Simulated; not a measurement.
Level of theory: DFT PBE, scalar-relativistic, plane waves, PAW. The final run on the 14-atom cell used 420 eV, a Γ-centred 6×6×6 mesh, 0.10 eV smearing and no spin polarisation.

Formation energies are uncorrected and refer to the elements' standard structures at the same level.

Question: Suggest a trial structure for a tetragonal metal made of As, Se and Ti, with a formation energy near −0.88 eV/atom and about 16 Å³ per atom, in a cell of 14 atoms.

Answer: Ti4As2Se, space group I-42d (No. 122). Around Ti lie 4 As at 2.60–2.72 Å, 2 Se at 2.64–2.73 Å and 3 Ti at 2.88–2.98 Å; around As lie 8 Ti at 2.60–2.72 Å; Se is surrounded by 8 Ti at 2.64–2.73 Å.

```
Ti As Se
1.0
    -3.85183    3.85183    3.85358
     3.85183   -3.85183    3.85358
     3.85183    3.85183   -3.85358
Ti As Se
8 4 2
Cartesian
  3.2501 1.3125 3.4611
  0.6018 1.3125 2.3193
  -1.3125 3.2501 4.2461
  2.5393 4.4536 1.5343
  3.2501 2.5393 -1.5343
  5.1643 0.6018 0.3925
  0.6018 2.5393 -0.3925
  1.3125 -0.6018 5.3879
  1.9259 4.8298 -0.9634
  2.8738 1.9259 0.9634
  0.9780 1.9259 4.8170
  1.9259 -0.9780 2.8902
  0.0000 3.8518 1.9268
  0.0000 0.0000 0.0000
```

| Item | Value |
| --- | --- |
| Volume per atom | 16.34 Å³ |
| Density | 6.10 g/cm³ |
| Formation energy | −0.88 eV/atom |
| Gap on the 6×6×6 mesh of the 14-atom cell | 0 eV (a metal) |

The cell was found from a proposed guess, not taken from experiment. Other answers may fit too; this one was computed.

The reference forms of As and Se are held partly by dispersion forces, which this level lacks. Symmetry constrained the relaxation, so the result can be a saddle point.

Run times: of two of the runs behind this (PBE cell relaxation; inputs of 14 atoms), the shorter took 6.3 min of wall time and the longer 14 min, on one thread of Intel Xeon at 2.5 GHz (Skylake/Cascade Lake). Launch command: `dft run input.yaml --threads 1 --pin off --max-ram 2560MiB --backend cpu --events-out ev --progress --plain --runs-dir out`. The hosts were shared with other jobs. The program was a development build.
